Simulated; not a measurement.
Single point with PBE, collinear spin. Cutoff 420 eV, PAW datasets, 4×4×3 Γ-centred k mesh, fermi-dirac filling (width 0.1 eV).

Computed maps in the lattice plane spanned by a (left to right, 5.51 Å, 17 points from zero) and b (bottom to top, 5.51 Å, 17 points from zero), 94° apart, at height 0.750 along c. The fields are smooth PAW ones with compensation charges, not the true ones near nuclei.

Valence density. Digits on a logarithmic scale: 0 up to 0.03 e/Å³, each further digit a factor of 1.6, 9 from 1.3 e/Å³ up:
```
75322333210124788
53233444322223455
32334565444443333
22346788666665322
23457999877876421
23468999978986421
13458999878875310
02346898666664200
01246777644443100
00246788643343100
11246898643899311
32246787644999533
64335665433999566
87433443211355799
98532221000136999
98532110000136999
97532221000136899
```

ELF. Ten even steps from '0' (0.01) to '9' (1.00):
```
75100121000003678
31001222100000245
00001222112321001
00111222225664100
01222000247777300
12222000147887400
01222000237887300
00112212124675200
00012443201210000
00025777410000000
00036788620598000
20026788710999013
63014777500893067
86201343200000688
77400000000016875
78510000000037852
87300010000026877
```

Task: The cell is LiNbGeO₅. Which atoms lie within 0.2 Å of this plane, and where (fractions of a and b)?

Result: Ge at (0.36, 0.64), O at (0.93, 0.07), Li at (0.71, 0.29). The whole cell:
```
CELL_PARAMETERS angstrom
3.76310 4.03136 0.00000
3.76310 -4.03136 0.00000
3.67267 0.00000 -6.47822
ATOMIC_POSITIONS crystal
Ge 0.36030 0.63970 0.75000
Ge 0.63970 0.36030 0.25000
O 0.70180 0.69720 0.64740
O 0.30280 0.29820 0.85260
O 0.29820 0.30280 0.35260
O 0.69720 0.70180 0.14740
O 0.23980 0.76660 0.93590
O 0.23340 0.76020 0.56410
O 0.76020 0.23340 0.06410
O 0.76660 0.23980 0.43590
O 0.06880 0.93120 0.25000
O 0.93120 0.06880 0.75000
Li 0.29200 0.70800 0.25000
Li 0.70800 0.29200 0.75000
Nb 0.00000 0.00000 0.00000
Nb 0.00000 0.00000 0.50000
```

The state carries no moments; the state need not be the lowest.

Origin: a known structure type with other elements, at an estimated volume, so it need not be a known compound.

Timing: the run behind this (16 atoms in its input) took 1.9 min of wall time on 2 threads (processor not recorded). The program was a development build.
